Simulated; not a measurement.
The calculation used an electronic-structure code, DFT PBE, scalar-relativistic, plane waves, PAW. Settings: cutoff 420 eV, Γ-centred meshes spaced at most about 0.3 Å⁻¹, and about 0.25 Å⁻¹ or finer for metals (2π included), Gaussian smearing. No spin polarisation.

Temperature and zero-point effects are left out.

Two forms of GeBr were relaxed alike.

A.

```yaml
crystal:
  lattice:
    - [4.82680, 0.00000, 0.00000]
    - [-2.41340, 4.18013, 0.00000]
    - [0.00000, 0.00000, 5.56466]
  atoms:
    - { symbol: Ge, position: [0.00000, 0.00000, 0.00000] }
    - { symbol: Ge, position: [0.00000, 0.00000, 0.50000] }
    - { symbol: Br, position: [0.33333, 0.66667, 0.75000] }
    - { symbol: Br, position: [0.66667, 0.33333, 0.25000] }
```

B.

```yaml
crystal:
  lattice:
    - [1.77955, 1.02743, 4.46847]
    - [-1.77955, 1.02743, 4.46847]
    - [0.00000, -2.05485, 4.46847]
  atoms:
    - { symbol: Ge, position: [0.00000, 0.00000, 0.00000] }
    - { symbol: Br, position: [0.50000, 0.50000, 0.50000] }
```

Question: Which would you expect to be lower, and how large is the difference?

Answer: A is lower, by 46 meV/atom. A has the nickel arsenide type, space group P6_3/mmc (No. 194), 28.1 Å³/atom and no gap on its mesh; B has space group R-3m (No. 166), 24.5 Å³/atom and no gap. Counting Br atoms around Ge (those within 1.25 times the shortest such distance or 1.15 times the sum of covalent radii, 1.27 where that leaves under three; the shortest distance is added where it exceeds 1.18 times the sum of covalent radii), A has Ge 6 from 3.1 Å and B has Ge 6 from 3.0 Å. The lower one is the more open, so pressure narrows the difference. Even the lower one lies +0.04 eV/atom against the reference forms of the elements (uncorrected), so neither is stable at this level. In A, Ge is surrounded by 2 Ge at 2.78 Å and 6 Br at 3.11 Å; around Br lie 6 Ge at 3.11 Å. In B, Ge is surrounded by 6 Br at 3.04 Å and 6 Ge at 3.56 Å; Br has 6 Ge at 3.04 Å and 6 Br at 3.56 Å. Both come from invented guesses.

In R-3m an odd number of electrons in the primitive cell allows no gap without spin; a larger cell or a magnetic state could open one. Cells relaxed within their symmetry can be saddle points.
